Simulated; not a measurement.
# Structure relaxation of GeW₃

Method: DFT PBE, scalar-relativistic, plane waves, PAW. Cutoff 420 eV, Γ-centred k mesh, Gaussian smearing, no spin polarisation in the final step.

GeW₃ was placed on the ReO3 structure type (Pm-3m, No. 221), with Ge in place of Re, W in place of O, at a guessed volume.

```
Ge W
1.0
     4.36379    0.00000    0.00000
     0.00000    4.36379    0.00000
     0.00000    0.00000    4.36379
Ge W
1 3
Direct
  0.00000 0.00000 0.00000
  0.50000 0.00000 0.00000
  0.00000 0.50000 0.00000
  0.00000 0.00000 0.50000
```

Cell and atoms relax at zero pressure; the relaxation can't lower the symmetry of the start. After a coarse first stage the cell is made exact in the group found at 0.06 Å.

The zero of energy is the elements' standard structures at the same level; no fitted shifts are applied.

(1) What does it relax into?

(2) What are its volume, energy, density and gap?

Answers

(1) It keeps Pm-3m (No. 221). The result has the ReO3 structure. Conventional cell: a = 4.643 Å. Around Ge lie 6 W at 2.32 Å; W has 2 Ge at 2.32 Å.

```xyz
4
Lattice="4.6428 0.0000 0.0000 0.0000 4.6428 0.0000 0.0000 0.0000 4.6428" Properties=species:S:1:pos:R:3 pbc="T T T"
Ge    0.0000    0.0000    0.0000
W     2.3214    0.0000    0.0000
W     0.0000    2.3214    0.0000
W     0.0000    0.0000    2.3214
```

(2) The volume per atom is 25.02 Å³, the density is 10.36 g/cm³ and the energy over the elements is 2.96 eV/atom. The gap on the 10×10×10 mesh is 0 eV (a metal).

The final run used a 10×10×10 mesh on its 4-atom cell and 0.10 eV smearing. For metals, differences of a few meV/atom aren't resolved. Spin–orbit coupling is left out. Symmetry constrained the relaxation, so the result can be a saddle point.

Cost: 3 runs of about 1.2 core-minutes in all, on Intel Xeon Platinum 8259CL (Skylake/Cascade Lake) (shared hosts).